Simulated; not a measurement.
**InAs (F-43m) under biaxial strain in the (001) plane**

Aim: how do the optical modes of InAs (F-43m) shift and split under this strain?

Program: an electronic-structure code. Level of theory: DFT PBEsol, scalar-relativistic, plane waves, PAW; PAW set soft_1. Results are calculated unless marked as measured.

The database entry behind the starting cell differs from later determinations by our own check (about 0.4 % short), so it need not match the best structure at ambient conditions.

### 1. Starting point

Symmetry: F-43m, No. 216, cubic system. Conventional cell: a = 6.036 Å, b = 6.036 Å, c = 6.036 Å, α = 90.00°, β = 90.00°, γ = 90.00°. Nearest to As lie 4 In at 2.61 Å. Nearest to In lie 4 As at 2.61 Å. Farther neighbours are not listed.

### 2. Bringing the structure to rest

The cell and atoms are relaxed, since residual forces and stress would shift the frequencies.

File input.yaml:

```yaml
crystal:
  lattice:
    - [0.0, 3.018, 3.018]
    - [3.018, 0.0, 3.018]
    - [3.018, 3.018, 0.0]
  atoms:
    - { symbol: As, position: [0.75, 0.75, 0.75] }
    - { symbol: In, position: [0.0, 0.0, 0.0] }
kpoints:
  mp_grid: { grid: [12, 12, 12] }
hamiltonian:
  xc: pbesol
  pseudopotentials: { kind: paw, paw: { folder: soft_1 }, xc_functional: pbe }
scf:
  occupations: { method: gaussian, width: 0.1 }
output:
  forces: true
  stress: true
  eigenvalues: true
relax:
  adjacent_minimum: "off"
  f_tol: 0.005
  max_steps: 80
  cell: { stress_tol: 0.05 }
```

On the command line:

```bash
$ dft run input.yaml --threads 4 --pin off --max-ram 10240MiB --backend cpu --events-out ev --progress --plain --runs-dir out
```

Numbers of over 12 decimals in the logs are rounded to 6 here.

What it wrote:

```text
Engine: dft, aarch64-unknown-linux-gnu
Pseudopotentials: kind: paw
Pseudopotential: As, paw, valence charge 15, recommended cutoff 420 eV (normal), soft_1/As.paw
Pseudopotential: In, paw, valence charge 13, recommended cutoff 420 eV (normal), soft_1/In.paw
Functional definition: PBEsol
  exchange = pbesol_x
  correlation = pbesol_c
Crystal: 2 atoms, lattice volume = 54.978 Å³
Basis set: ecut = 420 eV, 1067 PW (Γ), exchange–correlation on 60×60×60 points (8 copies of the dense FFT grid, shifted against one another)
Bands: 18, of which v1, the nominal top of the filled ones, is band 14 counted from 1 (13 counted from 0)
Symmetry: 24 space group operations
Space group: F-43m (ITA 216), of the structure as read, at distance tolerance 3.8e-5 Å
k-points: 72 of 1728 (time reversal used)
Non-local potential: As, projectors of the file, l = 0: 2, l = 1: 2, l = 2: 3, l = 3: 1
Non-local potential: In, projectors of the file, l = 0: 2, l = 1: 2, l = 2: 2, l = 3: 1
PAW form: soft (Blöchl's): semilocal exchange-correlation on the pseudo side does not see the compensation charge
PAW frozen core: As, regenerated for the run's functional, and the local potential with it (the file was generated under x = pbe(κ = 0.804, μ = 0.219515), c = pbe(β = 0.066725))
PAW frozen core: In, regenerated for the run's functional, and the local potential with it (the file was generated under x = pbe(κ = 0.804, μ = 0.219515), c = pbe(β = 0.066725))
PAW one-centre angular grid: As, 590 points (default); XC on 64 Gauss nodes
PAW one-centre angular grid: In, 590 points (default); XC on 64 Gauss nodes
Initial density: superposition of atomic densities (chi_scale 0.1, normalization cell, long waves kept (reshape's long-wave potential 0.00 eV rms))
Initial wavefunctions: pseudopotential atomic-orbital guess
Functional: x = pbesol(κ = 0.804, μ = 0.123457), c = pbesol(β = 0.046)
SCF iter   1: F=—  HF=-10338.982068 eV  |F-HF|=—  |Δ(HF+E_count)|=         —  Δρ=2.89e-2  dr2=3.68e-1  ethr=3.10e-3  ⟨swp⟩=6.0  Hψ=6471  notcnv=0
preconditioner: auto → none  [insulator: Δε(μ)=0.853 eV  Ē_g=14.704 eV  σ=0.100 eV  W_gap=0.80  n_scr=14 (ndim 8)  ℏωp=21.2 eV  f_vac=0.007  D(μ)=0.03/eV (n_scr^D=0)  ε∞_Penn≈3.1]
SCF iter   2: F=—  HF=-10338.903289 eV  |F-HF|=—  |Δ(HF+E_count)|=   7.88e-2  Δρ=1.32e-2  dr2=6.73e-2  ethr=1.32e-3  ⟨swp⟩=2.0  Hψ=2158  notcnv=0
SCF iter   3: F=—  HF=-10338.892022 eV  |F-HF|=—  |Δ(HF+E_count)|=   1.13e-2  Δρ=2.02e-3  dr2=5.13e-3  ethr=2.41e-4  ⟨swp⟩=3.0  Hψ=2236  notcnv=0
SCF iter   4: F=—  HF=-10338.890143 eV  |F-HF|=—  |Δ(HF+E_count)|=   1.88e-3  Δρ=6.23e-4  dr2=1.03e-4  ethr=1.83e-5  ⟨swp⟩=2.0  Hψ=2305  notcnv=0
SCF iter   5: F=—  HF=-10338.890170 eV  |F-HF|=—  |Δ(HF+E_count)|=   2.70e-5  Δρ=1.90e-4  dr2=7.12e-6  ethr=3.68e-7  ⟨swp⟩=3.0  Hψ=2305  notcnv=0
SCF iter   6: F=—  HF=-10338.890178 eV  |F-HF|=—  |Δ(HF+E_count)|=   7.37e-6  Δρ=1.44e-5  dr2=8.74e-8  ethr=3.57e-10  ⟨swp⟩=5.0  Hψ=6608  notcnv=0
SCF iter   7: F=-10338.890178 eV  HF=-10338.890178 eV  |F-HF|=1.30e-8  |Δ(HF+E_count)|=   7.63e-9  Δρ=4.70e-6  dr2=1.04e-8  ethr=3.12e-10  ⟨swp⟩=3.0  Hψ=4697  notcnv=0
SCF 1 converged in 7 iterations: F = -10338.890178 eV  dr2 = 1.04e-8
  greatest PAW one-centre occupation: 0.999 electrons in one spin orbital (limit 2), on the As atom at site 0 (counted from 0), in its partial waves of l = 2
relax step   1: F+E_penalty+E_count = -10338.89017784 eV  Δ(F+E_penalty+E_count) = +0.000e0 eV  max|allowed force component| = 1.168e-16 eV/Å  Δτ_max = 0.0000 Å  P = +1.506 GPa  Ω = 54.978 Å³  (7 SCF iters, dr2 threshold 1.00e-7 eV, accepted)
Crystal: 2 atoms, lattice volume = 56.868 Å³
Basis set: ecut = 420 eV, 1139 PW (Γ), exchange–correlation on 60×60×60 points (8 copies of the dense FFT grid, shifted against one another)
Initial density: handed on by an earlier stage of this run
Initial wavefunctions: those handed on with the density
iter 1 solved again at ethr=3.62e-6 eV; its pass at ethr=3.10e-3 eV (dr2=1.01e-3 eV) is discarded
SCF iter   1: F=—  HF=-10338.895826 eV  |F-HF|=—  |Δ(HF+E_count)|=         —  Δρ=1.13e-3  dr2=9.90e-4  ethr=3.62e-6  ⟨swp⟩=2.0  Hψ=8454  notcnv=0
preconditioner: auto → none  [insulator: Δε(μ)=0.685 eV  Ē_g=14.525 eV  σ=0.100 eV  W_gap=0.81  n_scr=14 (ndim 8)  ℏωp=20.9 eV  f_vac=0.104  D(μ)=0.03/eV (n_scr^D=0)  ε∞_Penn≈3.1]
SCF iter   2: F=—  HF=-10338.895716 eV  |F-HF|=—  |Δ(HF+E_count)|=   1.10e-4  Δρ=4.99e-4  dr2=1.31e-4  ethr=3.54e-6  ⟨swp⟩=2.0  Hψ=1549  notcnv=0
SCF iter   3: F=—  HF=-10338.895735 eV  |F-HF|=—  |Δ(HF+E_count)|=   1.87e-5  Δρ=1.61e-4  dr2=2.12e-5  ethr=4.67e-7  ⟨swp⟩=2.0  Hψ=2304  notcnv=0
SCF iter   4: F=—  HF=-10338.895735 eV  |F-HF|=—  |Δ(HF+E_count)|=   2.52e-7  Δρ=3.55e-5  dr2=4.43e-7  ethr=7.57e-8  ⟨swp⟩=2.0  Hψ=2305  notcnv=0
SCF iter   5: F=-10338.895735 eV  HF=-10338.895735 eV  |F-HF|=2.71e-8  |Δ(HF+E_count)|=   4.81e-7  Δρ=8.85e-6  dr2=2.52e-8  ethr=7.14e-10  ⟨swp⟩=5.6  Hψ=5903  notcnv=0
SCF 2 converged in 5 iterations: F = -10338.895735 eV  dr2 = 2.52e-8
relax step   2: F+E_penalty+E_count = -10338.89573542 eV  Δ(F+E_penalty+E_count) = -5.558e-3 eV  max|allowed force component| = 2.559e-17 eV/Å  Δτ_max = 0.0000 Å  P = -0.458 GPa  Ω = 56.868 Å³  energy of the carried Pulay correction = -2.512e-4 eV  (5 SCF iters, dr2 threshold 2.00e-7 eV, accepted)
Crystal: 2 atoms, lattice volume = 56.416 Å³
iter 1 solved again at ethr=2.30e-7 eV; its pass at ethr=3.10e-3 eV (dr2=6.43e-5 eV) is discarded
SCF iter   1: F=—  HF=-10338.896484 eV  |F-HF|=—  |Δ(HF+E_count)|=         —  Δρ=2.64e-4  dr2=5.28e-5  ethr=2.30e-7  ⟨swp⟩=2.0  Hψ=7553  notcnv=0
preconditioner: auto → none  [insulator: Δε(μ)=0.712 eV  Ē_g=14.556 eV  σ=0.100 eV  W_gap=0.80  n_scr=14 (ndim 8)  ℏωp=21.0 eV  f_vac=0.091  D(μ)=0.03/eV (n_scr^D=0)  ε∞_Penn≈3.1]
SCF iter   2: F=—  HF=-10338.896476 eV  |F-HF|=—  |Δ(HF+E_count)|=   7.53e-6  Δρ=1.16e-4  dr2=6.94e-6  ethr=1.89e-7  ⟨swp⟩=2.0  Hψ=1542  notcnv=0
SCF iter   3: F=—  HF=-10338.896477 eV  |F-HF|=—  |Δ(HF+E_count)|=   5.29e-7  Δρ=3.71e-5  dr2=1.12e-6  ethr=2.48e-8  ⟨swp⟩=2.0  Hψ=2304  notcnv=0
SCF iter   4: F=-10338.896477 eV  HF=-10338.896477 eV  |F-HF|=2.07e-8  |Δ(HF+E_count)|=   1.04e-7  Δρ=8.29e-6  dr2=2.27e-8  ethr=7.14e-10  ⟨swp⟩=6.1  Hψ=6195  notcnv=0
SCF 3 converged in 4 iterations: F = -10338.896477 eV  dr2 = 2.27e-8
relax step   3: F+E_penalty+E_count = -10338.89647665 eV  Δ(F+E_penalty+E_count) = -7.412e-4 eV  max|allowed force component| = 2.996e-17 eV/Å  Δτ_max = 0.0000 Å  P = -0.022 GPa  Ω = 56.416 Å³  energy of the carried Pulay correction = -1.918e-4 eV  (4 SCF iters, dr2 threshold 2.00e-7 eV, accepted)
Initial wavefunctions: pseudopotential atomic-orbital guess (no wavefunctions were taken with the density)
iter 1 solved again at ethr=6.61e-8 eV; its pass at ethr=3.10e-3 eV (dr2=1.85e-5 eV) is discarded
SCF iter   1: F=—  HF=-10338.896657 eV  |F-HF|=—  |Δ(HF+E_count)|=         —  Δρ=6.03e-5  dr2=1.20e-7  ethr=6.61e-8  ⟨swp⟩=3.0  Hψ=10026  notcnv=0
preconditioner: auto → none  [insulator: Δε(μ)=0.711 eV  Ē_g=14.557 eV  σ=0.100 eV  W_gap=0.80  n_scr=14 (ndim 8)  ℏωp=21.0 eV  f_vac=0.092  D(μ)=0.03/eV (n_scr^D=0)  ε∞_Penn≈3.1]
SCF iter   2: F=—  HF=-10338.896673 eV  |F-HF|=—  |Δ(HF+E_count)|=   1.59e-5  Δρ=3.02e-5  dr2=3.41e-8  ethr=4.30e-10  ⟨swp⟩=2.0  Hψ=2238  notcnv=0
SCF iter   3: F=—  HF=-10338.896678 eV  |F-HF|=—  |Δ(HF+E_count)|=   4.56e-6  Δρ=4.80e-6  dr2=1.41e-9  ethr=1.22e-10  ⟨swp⟩=2.0  Hψ=1585  notcnv=0
SCF iter   4: F=—  HF=-10338.896678 eV  |F-HF|=—  |Δ(HF+E_count)|=   1.09e-7  Δρ=3.70e-7  dr2=4.47e-11  ethr=5.04e-12  ⟨swp⟩=2.0  Hψ=2305  notcnv=0
SCF iter   5: F=-10338.896678 eV  HF=-10338.896678 eV  |F-HF|=1.82e-12  |Δ(HF+E_count)|=  1.73e-10  Δρ=1.57e-7  dr2=1.10e-11  ethr=1.00e-12  ⟨swp⟩=6.0  Hψ=5633  notcnv=0
SCF 4 converged in 5 iterations: F = -10338.896678 eV  dr2 = 1.10e-11
relax step   4: F+E_penalty+E_count = -10338.89667806 eV  Δ(F+E_penalty+E_count) = -2.014e-4 eV  max|allowed force component| = 2.642e-17 eV/Å  Δτ_max = 0.0000 Å  P = -0.021 GPa  Ω = 56.416 Å³  stress off target by 2.06e-2 GPa  SCF on the basis re-selected at this cell (its energy is not comparable with the rows above)  (5 SCF iters)
basis re-selected at this cell: Δ(F+E_penalty+E_count) = -2.014e-4 eV, ΔP = +0.001 GPa vs the last step (what re-selecting the basis moved, of the pressure what is left beyond the Pulay correction that the steps carried, after the strain that the cell walked since its last selection, with what the two solves' SCF thresholds leave and, on support functions, any second-order correction that the steps lacked; it is no m [...]
SCF converged after 5 iterations
Free energy (F): -10338.896678 eV
Harris-Foulkes:  -10338.896678 eV  (|F-HF|=1.82e-12)
Internal energy: -10338.896525 eV  (E = F + TS)
E sigma→0 (E₀):  -10338.896601 eV
Entropy (-TS):   -0.000153 eV (-0.077 meV/atom)
Fermi energy:    7.330912 eV
--- Per-component energies (eV) ---
  E_band       = -326.964445
  E_kinetic    = 316.588757
  E_local      = -3506.445068  (includes V_loc(G=0)·N_el)
  E_nonlocal   = -63.451481
  E_hartree    = 1740.260960
  E_xc         = -211.376974
  E_vxc        = -163.006560  (∫ρ·V_xc dr)
  E_paw        = -6109.537308  (= ΣΔE_a)
  E_vpaw       = -391.172179  (= ΣTr[D̂ρ^β])
  E_aug_tail   = 0.000146  (compensation charges beyond the density's cutoff)
  E_ewald      = -2506.137891
  E_core_change = 1.202334  (= ΣΔE_core)
  E_smearing   = -0.000153  (= −TS)
  E_closure    = 0.000000  (closes the sum)
  Σ components = -10338.896678   (vs F -10338.896678, Δ=0.00e0)
--- Forces (eV/Å), atoms counted from 1 ---
  atom   1  As     0.00000000     0.00000000    -0.00000000
  atom   2  In    -0.00000000     0.00000000     0.00000000
  max |Σ_I F_I| component: 4.43e-17 eV/Å
--- Stress (GPa, compression-positive) ---
       -0.020584       0.000000       0.000000
        0.000000      -0.020584       0.000000
        0.000000       0.000000      -0.020584
  P = ⅓ Tr σ = -0.0206 GPa (-0.206 kbar)
--- Band table (eV; the first three rows and the last of 72) ---
  k-point 0: bands = [... 10 lower, -4.4917, 6.8797, 7.2703, 7.2703, 7.2703, 11.1292, 11.1292, 11.1292]
  k-point 1: bands = [... 10 lower, -4.4212, 5.9264, 7.1811, 7.1811, 7.9810, 11.1431, 11.2616, 11.2616]
  k-point 2: bands = [... 10 lower, -4.2177, 4.7308, 6.9644, 6.9644, 8.3953, 11.4818, 11.5647, 11.5647]
  k-point 71: bands = [... 10 lower, -2.5038, 1.6237, 4.3733, 4.4569, 11.3649, 11.4769, 12.1443, 13.2472]
--- Relaxed structure (3 steps of the walk, 3 accepted, 1 SCFs on fresh bases) ---
  F+E_penalty+E_count = -10338.89667806 eV   max|allowed force component| = 2.642e-17 eV/Å   (the final SCF, on the basis selected at the relaxed cell)
  cell:  # Å, volume = 56.4158 Å³
    - [0, 3.044086, 3.044086]
    - [3.044086, 0, 3.044086]
    - [3.044086, 3.044086, 0]
  atoms:
    - { symbol: As, position: [0.75, 0.75, 0.75] }
    - { symbol: In, position: [0, 0, 0] }
```

Wall time 13 s (4 threads of Arm Neoverse N1, shared host); peak memory 0.43 GiB.

Relaxation path:

| step | energy less that of the first step (eV) | largest force component (eV/Å) | pressure (GPa) | volume (Å³) |
| --- | --- | --- | --- | --- |
| 1 | 0.0000 | 0.0000 | 1.51 | 54.98 |
| 2 | -0.0056 | 0.0000 | -0.46 | 56.87 |
| 3 | -0.0063 | 0.0000 | -0.02 | 56.42 |
| 4* | -0.0065 | 0.0000 | -0.02 | 56.42 |

Relaxation steps marked * repeat the geometry before them on a plane-wave basis chosen anew for their cell, so energy and pressure can jump there.

The run keeps the 24 symmetry operations that it works with, so distortions that break them were not tested.

| conventional cell, symmetrised | before | after | change |
| --- | --- | --- | --- |
| a (Å) | 6.036 | 6.088 | +0.9 % |
| b (Å) | 6.036 | 6.088 | +0.9 % |
| c (Å) | 6.036 | 6.088 | +0.9 % |
| volume (Å³/atom) | 27.49 | 28.21 | +2.6 % |

Final coordinates:

```xyz
2
Lattice="0.0000 3.0441 3.0441 3.0441 0.0000 3.0441 3.0441 3.0441 0.0000" Properties=species:S:1:pos:R:3 pbc="T T T"
As    4.5661    4.5661    4.5661
In    0.0000    0.0000    0.0000
```

This step gave:

```yaml
pressure: -0.02058 GPa
volume_per_atom: 28.21 Å³
gap_on_the_k_mesh: 0 eV
```

In this step the volume went from 27.49 to 28.21 Å³/atom.

### 3. Tight relaxation

At this level the gap closes at Γ, and partly filled states there would soften the modes. So, after a tight relaxation on a Γ-centred mesh that is not shown, the volume is relaxed again on 12×12×12 points shifted off Γ, the mesh of all runs that follow.

input.yaml, the sections that differ from step 2:

```yaml
crystal:
  lattice:
    - [0.0, 3.0435680483, 3.0435680483]
    - [3.0435680483, 0.0, 3.0435680483]
    - [3.0435680483, 3.0435680483, 0.0]
  atoms:
    - { symbol: As, position: [0.75, 0.75, 0.75] }
    - { symbol: In, position: [0.0, 0.0, 0.0] }
kpoints:
  mp_grid: { grid: [12, 12, 12], shift: [0.5, 0.5, 0.5] }
scf:
  occupations: { method: gaussian, width: 0.015 }
relax:
  adjacent_minimum: "off"
  f_tol: 0.001
  max_steps: 60
  cell: { stress_tol: 0.01, fix: [shape] }
# hamiltonian, output: as in step 2
```

What it wrote:

```text
[...]
k-point 181: bands = [... 10 lower, -3.0310, 1.6092, 5.7732, 6.2316, 8.6463, 11.6824, 12.0921, 14.1667]
--- Relaxed structure (2 steps of the walk, 2 accepted, 1 SCFs on fresh bases) ---
[...]
cell:  # Å, volume = 56.3924 Å³
    - [0, 3.043666, 3.043666]
    - [3.043666, 0, 3.043666]
    - [3.043666, 3.043666, 0]
  atoms:
    - { symbol: As, position: [0.749980, 0.749980, 0.749980] }
    - { symbol: In, position: [2.0458794734657996e-5, 2.045879473465799e-5, 2.0458794734657992e-5] }
[key lines of the parts left out:]
SCF converged after 6 iterations
Free energy (F): -10338.896946 eV
Fermi energy:    7.428747 eV
P = ⅓ Tr σ = -0.0015 GPa (-0.015 kbar)
```

Elapsed: 25 s, on 4 threads; peak memory 0.52 GiB; 98 s of CPU time.

Little changed from the start: no atom moved by 0.005 Å and no cell edge by 0.1 %.

Numbers from this step:

```
pressure          : -0.001457 GPa
gap on the k-mesh : 0.3532 eV
volume per atom   : 28.20 Å³
```

The largest force component left is 0.60 meV/Å and the pressure is -0.001 GPa, within the tolerances set. The cell now holds 28.20 Å³/atom.

### 4. Modes at rest

Phonons follow from the second derivative of the energy, found here by linear response.

The modes at rest are the reference of the series.

input.yaml, the sections that differ from step 3:

```yaml
crystal:
  lattice:
    - [0.0, 3.0436657556, 3.0436657556]
    - [3.0436657556, 0.0, 3.0436657556]
    - [3.0436657556, 3.0436657556, 0.0]
  atoms:
    - { symbol: As, position: [0.7499795412, 0.7499795412, 0.7499795412] }
    - { symbol: In, position: [2.04588e-05, 2.04588e-05, 2.04588e-05] }
output:
  eigenvalues: true
phonons:
  method: dfpt
# kpoints, hamiltonian, scf: as in step 3
# relax: removed
```

What it wrote:

```text
[...]
Crystal: 2 atoms, lattice volume = 56.392 Å³
Basis set: ecut = 420 eV, 1067 PW (Γ), exchange–correlation on 60×60×60 points (8 copies of the dense FFT grid, shifted against one another)
Bands: 18, of which v1, the nominal top of the filled ones, is band 14 counted from 1 (13 counted from 0)
Symmetry: 6 space group operations
k-points: 468 of 1728 (irreducible under 2 space group operations, time reversal used)
[...]
SCF iter   1: F=—  HF=-10338.985608 eV  |F-HF|=—  |Δ(HF+E_count)|=         —  Δρ=2.81e-2  dr2=3.56e-1  ethr=3.10e-3  ⟨swp⟩=6.0  Hψ=42154  notcnv=0
[...]
SCF iter  10: F=-10338.896946 eV  HF=-10338.896946 eV  |F-HF|=1.82e-12  |Δ(HF+E_count)|=  1.82e-12  Δρ=2.37e-8  dr2=4.21e-13  ethr=1.00e-12  ⟨swp⟩=5.0  Hψ=34179  notcnv=0
SCF 1 converged in 10 iterations: F = -10338.896946 eV  dr2 = 4.21e-13
[...]
DFPT response loops at Γ: preconditioner auto → none (the input reference at scf.mixing.eps_inf says where Resta's filter doesn't serve); β = 0.50; Broyden in place of MSR1
SCF converged after 10 iterations
Free energy (F): -10338.896946 eV
[...]
Internal energy: -10338.896946 eV  (E = F + TS)
E sigma→0 (E₀):  -10338.896946 eV
Fermi energy:    7.428746 eV
[...]
--- Band table (eV; the first three rows and the last of 468) ---
  k-point 0: bands = [... 10 lower, -4.4714, 6.4989, 7.2519, 7.2519, 7.6051, 11.1297, 11.1698, 11.1698]
  k-point 1: bands = [... 10 lower, -4.3780, 5.6520, 6.9955, 7.2049, 8.2111, 11.0774, 11.2559, 11.5152]
  k-point 2: bands = [... 10 lower, -4.1548, 4.5083, 6.7028, 7.0101, 8.5523, 11.3902, 11.5294, 11.9405]
  k-point 467: bands = [... 10 lower, -3.0623, 1.5863, 6.1582, 6.2786, 8.2780, 11.8184, 11.9615, 14.0375]
--- Phonons (Γ-DFPT): 2 representative perturbations + reference, on 468 of 1728 k-points (Σ response iterations 6) ---
  k mesh reduced under 2 symmetry operations, with k and −k counted as one. Each operation leaves every solved perturbation unchanged. A smaller set is not used because it would not reduce the number of displacements times k-points to solve
  ASR residual: 4.608e-5 → 0.000e0 eV/Å²; symmetrization residual: 1.769e-5 eV/Å²
  ASR residual per site (eV/Å²): 1.76e-5 4.61e-5
  Γ frequencies (cm⁻¹): 0.00 0.00 0.00 209.49 209.49 209.49
  non-analytic LO–TO correction: not included (Born effective charges unavailable; polar crystals: no LO–TO splitting at Γ)
```

The job ended after 64 s (4 threads; peak memory 1.5 GiB; 4.1 min of CPU time).

Numbers from this step:

```
sum-rule residual before enforcement                    : 4.61e-5 eV/Å²
highest optical mode at the zone centre (no LO-TO term) : 209.5 cm⁻¹
lowest optical zone-centre mode                         : 209.5 cm⁻¹
```

Patterns of degenerate modes are one choice out of their space. The modes at Γ (shares of kinetic energy by element, %):

| mode | frequency (cm⁻¹) | As % | In % |
| --- | --- | --- | --- |
| 1 | 0.0 | 39 | 61 |
| 2 | 0.0 | 39 | 61 |
| 3 | 0.0 | 39 | 61 |
| 4 | 209.5 | 61 | 39 |
| 5 | 209.5 | 61 | 39 |
| 6 | 209.5 | 61 | 39 |

Displacements in mode 5 (209.5 cm⁻¹), the largest set to 1:
```
As1  0.00  1.00 -1.00
In2  0.00 -0.65  0.65
```

Before it was imposed, the acoustic sum rule was missed by 4.6e-5 eV/Å². Small misses are needed for a sound result but don't prove that mesh and cutoff are converged. The lowest optical mode is real, 209 cm⁻¹.

(Continued in part 2 of 2.)

[Logs are printed without paths, hosts, clocks, repeated set-up lines and the standing remarks that a program may print on its own settings, such as how far it seeks lower states.]

[Hosts, paths, dates, database ids (printed as entryN), source tags and the programs' standing remarks are cut or masked in the printed files.]
